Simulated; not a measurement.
Computed with DFT PBE, scalar-relativistic, plane waves, PAW, and for the lanthanide a 4f-in-core norm-conserving potential. All cells share a 660 eV cutoff and Γ-centred k meshes spaced at most about 0.3 Å⁻¹ (about 0.25 or finer for metals, 2π included). No spin polarisation.

Temperature and zero-point effects are left out.

Question: Order these relaxed structures of LiPrP3 by energy, lowest first, with the energy over the lowest of them.
A.

```
CELL_PARAMETERS angstrom
5.71571 0.00000 0.00000
-2.85785 4.94995 0.00000
0.00000 0.00000 3.92907
ATOMIC_POSITIONS crystal
Li 0.00000 0.00000 0.50000
Pr 0.66667 0.33333 0.00000
P 0.19929 0.80071 0.00000
P 0.19929 0.39859 0.00000
P 0.60141 0.80071 0.00000
```

B.

```
CELL_PARAMETERS angstrom
5.56498 0.00000 0.00000
-2.78249 4.81942 0.00000
0.00000 0.00000 6.62632
ATOMIC_POSITIONS crystal
Li 0.00000 0.00000 0.00000
Pr 0.00000 0.00000 0.50000
P 0.50000 0.00000 0.50000
P 0.00000 0.50000 0.50000
P 0.50000 0.50000 0.50000
```

C.

```
CELL_PARAMETERS angstrom
5.47415 0.00000 0.00000
0.00000 5.47415 0.00000
0.00000 0.00000 5.47415
ATOMIC_POSITIONS crystal
Li 0.00000 0.00000 0.00000
Pr 0.50000 0.50000 0.50000
P 0.50000 0.00000 0.50000
P 0.50000 0.50000 0.00000
P 0.00000 0.50000 0.50000
```

Answer: A (0 meV/atom), B (731 meV/atom), C (858 meV/atom). Forms: A P-6m2; B P6/mmm; C cubic perovskite type, Pm-3m. Counting P atoms around Li and Pr (those within 1.25 times the shortest such distance or 1.15 times the sum of covalent radii, 1.27 where that leaves under three; the shortest distance is added where it exceeds 1.18 times the sum of covalent radii): A has Li 6 from 2.8 Å, Pr 6; B has Li 12 from 4.3 Å, Pr 6; C has Li 12 from 3.9 Å, Pr 6. A holds P–P units of three or more atoms (shortest 2.30 Å) (bonds between like non-metal atoms; other contacts aren't counted). All come from invented guesses.

In P-6m2, P6/mmm, Pm-3m an odd number of valence electrons (the lanthanide is held trivalent, its 4f shell in the core) allows no gap without spin; another valence of the lanthanide, a larger cell or a magnetic state could open one. Cells relaxed within their symmetry can be saddle points. Some structure types and database cells were kept out of the candidates from the start, so a known form may be missing.

The lanthanide is trivalent by construction, without f bands, f moments or other valences.
